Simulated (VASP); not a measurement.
Mg2Sn in VASP 6.6.1, single-point calculation

INCAR

```
LCHARG = .FALSE.
SIGMA = 0.02
ISIF = 2
LASPH = .TRUE.
LWAVE = .FALSE.
ISMEAR = -1
NSW = 0
ENCUT = 520
IBRION = -1
GGA = PE
PREC = High
NBANDS = 16
EDIFF = 1E-7
LREAL = .FALSE.
NELM = 120
```

KPOINTS

```
KPOINTS created by Atomic Simulation Environment
0
Gamma
6 6 6
0 0 0
```

POSCAR

```
Sn Mg
 1.0000000000000000
     0.1006092539000000    3.3791464775000000    3.3791464775000000
     3.3791464775000000    0.1006092539000000    3.3791464775000000
     3.3791464775000000    3.3791464775000000    0.1006092539000000
 Sn  Mg
   1   2
Cartesian
  0.0000000000000000  0.0000000000000000 -0.0000000000000000
  1.6998953510148631  1.6998953510148631  1.6998953510148629
  5.1590068578851360  5.1590068578851360  5.1590068578851369
```

The recommended PBE PAW datasets give the neutral cell 18 valence electrons.

Command

```
mpirun -np 1 vasp_std
```

**Question.** Predict the outcome of this run.

**Answer.** It converged. Results: gap between bands v and c on the k mesh -0.32 eV (bands overlap: a metal); least direct gap on the k mesh 1.28 eV; pressure 3.3 GPa; largest force 0.03 eV/Å. Band v is the last that the valence electrons fill when counted band by band, and c is the next.

OSZICAR

```
N       E                     dE             d eps       ncg     rms          rms(c)
DAV:   1     0.944993044419E+02    0.94499E+02   -0.84586E+03  1032   0.120E+03
DAV:   2    -0.117420996178E+00   -0.94617E+02   -0.91837E+02  1088   0.295E+02
DAV:   3    -0.743552068770E+01   -0.73181E+01   -0.72914E+01  1352   0.734E+01
DAV:   4    -0.762470844454E+01   -0.18919E+00   -0.18917E+00  1200   0.128E+01
DAV:   5    -0.763323631974E+01   -0.85279E-02   -0.85278E-02  1592   0.242E+00    0.337E+00
DAV:   6    -0.739800217356E+01    0.23523E+00   -0.20100E-01  1272   0.181E+00    0.187E+00
DAV:   7    -0.733494342821E+01    0.63059E-01   -0.17694E-01  1272   0.261E+00    0.485E-01
DAV:   8    -0.733659478369E+01   -0.16514E-02   -0.14262E-02  1288   0.136E+00    0.190E-01
DAV:   9    -0.733677535955E+01   -0.18058E-03   -0.79367E-04  1328   0.363E-01    0.442E-02
DAV:  10    -0.733680829456E+01   -0.32935E-04   -0.38317E-05  1184   0.524E-02    0.105E-02
DAV:  11    -0.733681392658E+01   -0.56320E-05   -0.58072E-06  1208   0.131E-02    0.573E-03
DAV:  12    -0.733681679260E+01   -0.28660E-05   -0.48034E-06  1072   0.124E-02    0.311E-03
DAV:  13    -0.733681685723E+01   -0.64635E-07   -0.96620E-08  1344   0.224E-03
   1 F= -.73368169E+01 E0= -.73365412E+01  d E =-.551238E-03
```

On sound settings PBE gives a gap of -0.32 eV on its mesh and a pressure of 3.2 GPa for the intended cell.

Run time: the VASP run behind this (3 atoms in its input) took 29 s of wall time on one MPI rank of Intel Xeon Platinum 8488C. The host was shared, so the time is rough.
